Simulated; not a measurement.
KCl built on the CsCl prototype, relaxed with r2SCAN, was run under altered settings. All numbers are computed, without spin polarisation but where a row says otherwise.

```
CELL_PARAMETERS angstrom
3.77117 0.00000 0.00000
0.00000 3.77117 0.00000
0.00000 0.00000 3.77117
ATOMIC_POSITIONS crystal
K 0.00000 0.00000 0.00000
Cl 0.50000 0.50000 0.50000
```

The base run's other keys:
```yaml
kpoints:
  mp_grid: { grid: [4, 4, 4] }
hamiltonian:
  xc: hse06
scf:
  occupations: { method: fixed }
  n_extra_bands: 4
```

It takes 10 iterations with 1021 plane waves at 420 eV and 10 k points, and leaves a mean stress of +0.65 GPa. The gap over this mesh is 6.365 eV.

Outcomes, with energy and stress as changes against the base:
```csv
setting,outcome,ΔF (meV/atom),Δ mean stress (GPa),gap on the mesh (eV),iterations
"PBE hybrid, exx coeff 0.15, unscreened",converged,–,+0.1,6.260,8
"PBE hybrid, exx coeff 0.2, omega 0.1 1/Å",converged,–,+0.1,6.377,9
"scf.exx.q_mesh: [3, 3, 3]",refused,–,–,–,–
scf.exx.ecutfock_ratio: 4,converged,0.0,0.0,6.365,10
scf.mixing.beta: 0.005,converged,0.0,0.0,6.365,13
basis.ecutrho_ratio: 12,converged,0.0,0.0,6.365,10
```
A dash marks a value that wasn't obtained or can't be compared. Stress is positive in compression.

- PBE hybrid, exx coeff 0.15, unscreened. That is 15 % exact exchange, at all ranges, against HSE06's 25 % screened at 0.208 1/Å. The mean stress moves by +0.1 GPa and the gap on the mesh by -0.105 eV (to 6.260). Totals of different functionals aren't comparable.
- PBE hybrid, exx coeff 0.2, omega 0.1 1/Å. That is 20 % exact exchange, screened with ω = 0.1 1/Å, against HSE06's 25 % screened at 0.208 1/Å. The mean stress moves by +0.1 GPa and the gap on the mesh by +0.011 eV (to 6.377). Totals of different functionals aren't comparable. The program warns that on this mesh the truncation of the exchange isn't bounded, so part of the change can be an error of the mesh.
- scf.exx.q_mesh: [3, 3, 3]. It is rejected at once. Error: invalid value for `scf.exx.q_mesh`: must divide elementwise kpoints.mp_grid.grid

Within 1 meV an atom, 0.1 GPa and 0.005 eV of the base stay: scf.exx.ecutfock_ratio: 4; scf.mixing.beta: 0.005; basis.ecutrho_ratio: 12.

The stress of a hybrid is loosely converged in these runs.

The meshes of the hybrids are coarse, so their gaps aren't converged to the digits shown.

Time and hardware: 6 of the runs behind this (inputs of 2 atoms) took 2.8 to 4.7 s of wall time each (median 3.2 s), on 4 threads (processor not recorded). For example: HSE06 single point, 3.2 s. Launch command: `dft run input.yaml --threads 4 --pin off --max-ram 3686MiB --backend cpu --events-out ev --progress --plain --runs-dir out`. The program was a development build.
